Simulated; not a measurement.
**Sr2CrAu, a known structure type with other elements, at an estimated volume**

```
Au Cr Sr
1.0
     1.89786    3.28718    0.00000
    -1.89786    3.28718    0.00000
    -1.89786    1.09573    7.79823
Au Cr Sr
1 1 2
Direct
  0.83270 0.33460 0.49820
  0.33330 0.33340 0.99990
  0.94030 0.11940 0.82100
  0.72530 0.54940 0.17600
```

Level: r2SCAN, no spin polarisation; 500 eV; 10×10×10 Γ-centred mesh; gaussian occupations (width 0.2207 eV); the program, fixed geometry.

**Electronic structure.** It is a metal, with about 7.8 states/eV a cell as the mean within 0.25 eV of the Fermi level, mostly Cr d (76 %).
**Contacts.** Au–Sr at 2.51 Å: least valence density 0.48 e/Å³ and ELF 0.18 there. Cr–Sr at 2.59 Å: least valence density 0.23 e/Å³ and ELF 0.05 there. These are pseudo-fields; inside the PAW spheres they differ from the all-electron ones.
**Formation energy.** 2.27 eV an atom against the elements' usual phases (free molecules for gases, crystals otherwise, with no correction for O₂ or N₂), so at this geometry it isn't bound against them. Relaxing would lower it.
**Stress.** The pressure is 21.6 GPa (compression positive), so with the atoms held at these fractions the cell would first expand. The principal stresses 12.1, 12.1, 40.5 GPa differ, so its shape would change too.
**Forces.** The largest is on Sr3: 0.71 eV/Å, components (0.00, 0.00, -0.71). It makes 0° with the line to a nearest neighbour, Au1 at 2.52 Å, pointing towards it.

Origin: a known structure type with other elements, at an estimated volume, so it need not be a known compound. Caveats: no spin polarisation, so a magnetic state may lie lower; atoms or cell far from equilibrium; wide smearing.

Timing: the run behind this (4 atoms in its input) took 75 s (wall time) on one thread (processor not recorded). The program was a development build.
